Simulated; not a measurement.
Lattice vibrations of GaNi at Γ

These are results of an electronic-structure code, DFT PBE, scalar-relativistic, plane waves, PAW, not measurements. Plane waves to 420 eV; Γ-centred k mesh 20×20×20; Fermi-Dirac smearing of 0.15 eV. No spin polarisation. Phonons by linear response, acoustic sum rule imposed.

Equilibrium structure at this level:
```
CELL_PARAMETERS angstrom
2.92027 0.00000 0.00000
0.00000 2.92027 0.00000
0.00000 0.00000 2.91920
ATOMIC_POSITIONS crystal
Ga 0.00000 0.00000 0.50000
Ni 0.50000 0.50000 0.00000
```

It was reached by relaxing an invented guess, and it needn't be the stable form of this composition. In a metal, frequencies depend on the k mesh and the smearing, soft modes most.

Question: Is this structure stable against zone-centre distortions?

Answer: Yes, at Γ: no optical mode is imaginary. Strains and other wave vectors aren't tested by this run.

Question: List the optical modes at Γ (i marks imaginary ones).

Answer:
```json
{"frequency (THz)": "5.89", "degeneracy": "1"}
{"frequency (THz)": "5.89", "degeneracy": "2"}
```

Cost: the PBE phonon run behind this took 3.2 min of wall time on one thread of Intel Xeon 6975P-C (Granite Rapids), with a peak memory of 1.8 GiB. The host was shared, so the time is rough. The program was a development build.
